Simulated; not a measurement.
The elements of this relaxed trial crystal are hidden behind letters.

```
lattice vectors (Å)
   3.4947   -3.7458    0.0000
   3.4947    3.7458    0.0000
   0.0000    0.0000    7.5045
fractional positions
X 0.5000 0.5000 0.5000
X 0.0000 0.5000 0.2119
X 0.5000 0.0000 0.7881
X 0.0000 0.5000 0.7881
X 0.5000 0.0000 0.2119
Z 0.0000 0.0000 0.0000
Q 0.9250 0.0750 0.5000
Q 0.0750 0.9250 0.5000
```

The calculation used DFT PBE, scalar-relativistic, plane waves, PAW. Settings of the last relaxation (8-atom cell): 420 eV, 6×6×4 k points, Gaussian smearing of 0.10 eV, no spin polarisation.

```
Space group                              : Cmmm (No. 65)
Conventional cell                        : a = 6.989 Å, b = 7.492 Å, c = 7.504 Å
Volume per atom                          : 24.56 Å³
Density                                  : 5.87 g/cm³
Energy over the elements                 : +0.27 eV/atom
Gap on the 6×6×4 mesh of the 8-atom cell : 0 eV (a metal)
```

Energies are uncorrected and count from the elements' standard states at the same level.

Q: X is a p-block element of period 5, Z is a p-block element of period 4 and Q is a p-block element of period 2. Which elements are they?

A: X = Sn, Z = Ge, Q = N, so the formula is Sn5GeN2. Density times volume gives a mean mass of 5.87 × 24.56/1.6605 = 86.8 u per atom, and this set has 86.8 u. Around Sn on a site of symmetry mmm lie 2 N at 3.18 Å, 8 Sn at 3.35 Å and 4 N at 3.54 Å; Ge is surrounded by 8 Sn at 3.01 Å and 4 N at 3.79 Å; N is surrounded by 1 N at 1.12 Å, 5 Sn at 3.07–3.18 Å, 6 Sn at 3.54–3.70 Å and 2 Ge at 3.79 Å; 1 more site not described. Other sets within the hints have nearly the same mass, so mass alone doesn't settle it; this one was computed.

Symmetry constrained the relaxation, so the result can be a saddle point. Another cell of the same search, in I4/m, lies 110 meV/atom lower, so this cell isn't the stable form at this level.

Cost: 3 of the runs behind this (PBE cell relaxation; inputs of 8 atoms) needed 93 s to 4.5 min of wall time each, on one thread of Arm Neoverse V2. Launch command: `dft run input.yaml --threads 1 --pin off --max-ram 2560MiB --backend cpu --events-out ev --progress --plain --runs-dir out`. The hosts were shared, so the times are rough. The program was a development build.
